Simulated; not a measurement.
## Equation of state of palladium, simple cubic

Method: DFT, BLYP, plane waves (420 eV) with PAW, scalar-relativistic. The PAW files were generated under PBE, with cores re-solved for the functional.

The cell is scaled uniformly from the relaxed one, with fractional coordinates and shape fixed. Energies are extrapolated to zero smearing, pressures are those at the given smearing. Magnetic state: non-magnetic.

```csv
V (Å³/atom),E − E₀ (meV/atom),P (GPa)
16.717,113.1,18.14
17.477,46.0,10.54
18.237,10.7,4.65
18.997,0.0,0.10
19.757,8.3,-3.42
20.517,31.3,-6.13
21.277,65.7,-8.20
```

Fit a third-order Birch-Murnaghan equation.

V₀ = 19.01 Å³/atom, B₀ = 99 GPa, B₀′ = 5.4.

Timing: 7 timed runs behind this (BLYP equation of state; inputs of 2 atoms) took 3.2 to 6.2 s of wall time each (median 4.4 s), on 2 threads of Arm Neoverse V2. The hosts were shared, so the times are rough. The program was a development build.
